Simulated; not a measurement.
Input and command of a plane-wave DFT calculation:

```yaml
crystal:
  lattice:
    - [0.0, 2.2838964561, 2.2838964561]
    - [2.2838964561, 0.0, 2.2838964561]
    - [2.2838964561, 2.2838964561, 0.0]
  atoms:
    - { symbol: Be, position: [0.75, 0.75, 0.75] }
    - { symbol: Be, position: [0.25, 0.25, 0.25] }
    - { symbol: B, position: [0.0, 0.0, 0.0] }
basis:
  ecutwfc: 420
kpoints:
  mp_grid: { grid: [18, 18, 18] }
hamiltonian:
  xc: pbe
scf:
  occupations: { method: gaussian, width: 0.1 }
output:
  forces: true
  stress: true
  eigenvalues: true
relax:
  adjacent_minimum: "off"
  f_tol: 0.01
  max_steps: 80
  cell: { stress_tol: 0.05 }
```

```bash
dft run input.yaml --threads 1 --pin off --max-ram 2560MiB --backend cpu --events-out ev --progress --plain --runs-dir out
```

Processor: Arm Neoverse V1, 1 thread, on a host shared with other jobs.

Task: How long does it run, and how much memory does it take?

Result: About 12 s on 1 thread of Arm Neoverse V1, on a shared host, peak memory 0.33 GiB. It solves 8 bands at 195 k points (the mesh reduced by the symmetry that the task leaves, which can be less than the crystal's) with about 459 plane waves (on the last cell), in 15 SCF iterations over 4 ionic steps.
